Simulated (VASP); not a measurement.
Crystal: CrTe2.

```
Cr Te
1.0
     7.62000    0.00000    0.00000
    -1.90500    3.29956    0.00000
     0.00000    0.00000    6.13000
Cr Te
2 4
Direct
  0.00000 0.00000 0.00000
  0.50000 0.00000 0.00000
  0.16667 0.66667 0.25300
  0.66667 0.66667 0.25300
  0.33333 0.33333 0.74700
  0.83333 0.33333 0.74700
```

The cell was built by a generator and isn't the measured one.

Base run:

```yaml
Program: VASP 6.6.1
Functional: PBE
Potentials_or_basis: VASP PAW PBE potentials, release 64 (Cr_pv, Te)
Cutoff: 520 eV
k_mesh: 6 × 12 × 8
Occupations: fermi-dirac, width 0.05 eV
Spin: collinear spin, ferromagnetic start
Starting_moments: "[3.0, 3.0, 0.0, 0.0, 0.0, 0.0] μB"
```

Its results: band gap on the k mesh none (metal or under the smearing width); pressure 0.7 GPa; net moment 4.90 μB per cell; site moments Cr +2.74; Te -0.17 μB; largest force 0.006 eV/Å.

Task: The run is repeated on the same cell with these changes: spin from collinear spin, ferromagnetic start to collinear spin, antiferromagnetic start; moments at the start from [3.0, 3.0, 0.0, 0.0, 0.0, 0.0] to [3.0, -3.0, 0.0, 0.0, 0.0, 0.0]. What comes out?

Result: Band gap on the k mesh none (metal or under the smearing width); pressure 0.7 GPa; net moment 0.00 μB per cell; site moments Cr +2.65, -2.65; Te -0.03, +0.03 μB; largest force 0.153 eV/Å.

Caveats: this functional lacks dispersion, which binds the layers, so the pressure and a relaxed spacing across them are unreliable.

Cost: of two timed runs behind this (PBE single point; inputs of 6 atoms), the shorter took 57 min of wall time and the longer 66 min, on one MPI rank of Intel Xeon Platinum 8375C (Ice Lake). Launch command: `mpirun -np 1 vasp_std > vasp.out`. The hosts were shared with other jobs, which can slow a run.
